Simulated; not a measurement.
**Relaxing InCl3**

Theory: DFT PBE, scalar-relativistic, plane waves, PAW. Cutoff 420 eV, Γ-centred k mesh, Gaussian smearing, no spin polarisation in the final step.

InCl3 was placed on the anti-Li3N structure type (P6/mmm, No. 191), with In in place of N, Cl in place of Li, at a guessed volume.

```
In Cl
1.0
     5.33888    0.00000    0.00000
    -2.66944    4.62361    0.00000
     0.00000    0.00000    5.63464
In Cl
1 3
Direct
  0.00000 0.00000 0.00000
  0.00000 0.00000 0.50000
  0.33333 0.66667 0.00000
  0.66667 0.33333 0.00000
```

Cell and atoms relax at zero pressure; the relaxation can't lower the symmetry of the start. After a coarse first stage the cell is made exact in the group found at 0.06 Å.

Energies over the elements count from the elements' standard structures at the same level (Cl₂ as a molecule), with no empirical corrections.

(1) Describe the relaxed structure.

(2) What are its volume, energy, density and gap?

Answers

(1) It keeps P6/mmm (No. 191). The result has the Li3N structure. Conventional cell: a = 4.986 Å, c = 5.051 Å. In is coordinated by 2 Cl at 2.53 Å and 6 Cl at 2.88 Å; Cl on Wyckoff site b (1 atom of the primitive cell) is coordinated by 2 In at 2.53 Å; Cl on Wyckoff site c (2 atoms of the primitive cell) has 3 Cl at 2.88 Å and 3 In at 2.88 Å.

Space group P6/mmm (No. 191). a = 4.986 Å, b = 4.986 Å, c = 5.051 Å, α = 90.00°, β = 90.00°, γ = 120.00°
| atom | site | symmetry | x | y | z |
| --- | --- | --- | --- | --- | --- |
| In | 1a | 6/mmm | 0.0000 | 0.0000 | 0.0000 |
| Cl | 1b | 6/mmm | 0.0000 | 0.0000 | 0.5000 |
| Cl | 2c | -6m2 | 0.3333 | 0.6667 | 0.0000 |

(2) The volume per atom is 27.18 Å³ and the density is 3.38 g/cm³. The energy over the elements is -0.70 eV/atom and the gap on the 12×12×10 mesh is 0 eV (a metal).

The final run used a 12×12×10 mesh on its 4-atom cell and 0.10 eV smearing. For metals, differences of a few meV/atom aren't resolved. Symmetry constrained the relaxation, so the result can be a saddle point. The steps took of the order of 30 core-seconds in all.

Cost: 3 runs of about 0.52 core-minutes in all, on Intel Xeon 6975P-C (Granite Rapids) (shared hosts).